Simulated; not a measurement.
Crystal: CuO.

```
Cu O
1.0
     0.00000    2.32725    2.32725
     2.32725    0.00000    2.32725
     2.32725    2.32725    0.00000
Cu O
1 1
Direct
  0.00000 0.00000 0.00000
  0.25000 0.25000 0.25000
```

Measurements of this composition are mostly on another form, of space group No. 15.

```yaml
Program: an electronic-structure code
Task: single point
Functional: PBE
Potentials_or_basis: built-in PAW
Cutoff: "420 eV (not typed: the program's choice for these potentials)"
k_mesh: 10 × 10 × 10
Occupations: fermi-dirac, width 0.05 eV
Spin: no spin polarisation
```

On this cell: pressure -9.6 GPa; largest force zero by symmetry; band gap on the k mesh none (metal or under the smearing width).

The same run follows on a disturbed copy (atoms moved at random, drawn with an rms of 0.05 Å):

```
Cu O
1.0
     0.00000    2.32725    2.32725
     2.32725    0.00000    2.32725
     2.32725    2.32725    0.00000
Cu O
1 1
Direct
  0.00319 0.99960 0.00189
  0.24052 0.23968 0.27071
```

Q: What does the disturbed cell give?

A: The energy (extrapolated to zero smearing) moves by +1.8 meV/atom; pressure -9.4 GPa; largest force 0.154 eV/Å; band gap on the k mesh none (metal or under the smearing width).

Forces in eV/Å, atoms in the order of the input:
```
Cu   0.066  0.058 -0.126
O   -0.066 -0.058  0.126
```

Stress tensor (GPa, compression positive):
```
-9.37  0.53 -0.34
 0.53 -9.37 -0.34
-0.34 -0.34 -9.38
```

Caveats: an odd number of electrons without spin polarisation forces a metal; a magnetic or distorted state may lie lower; the run has no spin polarisation; semilocal functionals often make such compounds metallic where correlation or magnetic order opens a gap, which also shifts bond lengths.

Cost: of two timed runs behind this (PBE single point; inputs of 2 atoms), the shorter took 1.5 s of wall time and the longer 10 s, on 2 threads of Intel Xeon Platinum 8488C (Sapphire Rapids). Launch command: `dft run input.yaml --threads 2 --pin off --max-ram 5120MiB --backend cpu --events-out ev --progress --plain --runs-dir out`. The hosts were shared, so the times are rough. The program was a development build.
